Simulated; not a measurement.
Kick test of a cell of LaC2

It was reached by relaxing an invented guess, and it needn't be the stable form of this composition.

Method: DFT PBE, scalar-relativistic, plane waves, PAW. Cutoff 420 eV; k points 8×8×6 on the computed 6-atom cell (Γ-centred); Gaussian smearing, width 0.10 eV; no spin polarisation.

The cell below (6 atoms, space group C2/c (No. 15)) is relaxed within its symmetry.

```xyz
6
Lattice="3.4243 -2.2031 -0.0082 3.4243 2.2031 -0.0082 -1.8625 0.0000 6.8683" Properties=species:S:1:pos:R:3 pbc="T T T"
La    2.9587   -1.3336    1.7089
La    2.0274    1.3336    5.1430
C     1.9249    0.5978    0.3394
C     0.9937   -0.5978    3.7735
C     3.0612   -0.5978    6.5125
C     3.9924    0.5978    3.0784
```

For the test a repeat of it with 12 atoms (edges 4.07, 4.07, 13.91 Å) was strained at random (σ = 1.5 % a component), the atoms were moved at random (σ = 0.05 Å), and all was relaxed again on a coarse 6×6×6 mesh (in the run’s order of axes) with 0.20 eV smearing, with no symmetry imposed.

Question: Does it come back?

Answer: It returns, within 1 meV/atom of the unmoved cell on that mesh and with the same symmetry when read at 0.1 Å. So it is stable against the distortions that fit this cell and that this random move excites. Modes that don't fit the cell aren't tested.

Wall-clock times, where recorded: PBE single point (12 atoms), 16 s; PBE cell relaxation (2 runs, 6 to 12 atoms), 36 s to 4.2 min each. They ran on one thread of AMD EPYC 9R45 (Zen 5). The times give a sense of scale, and aren't a controlled comparison. The hosts were shared, and the program was a development build.
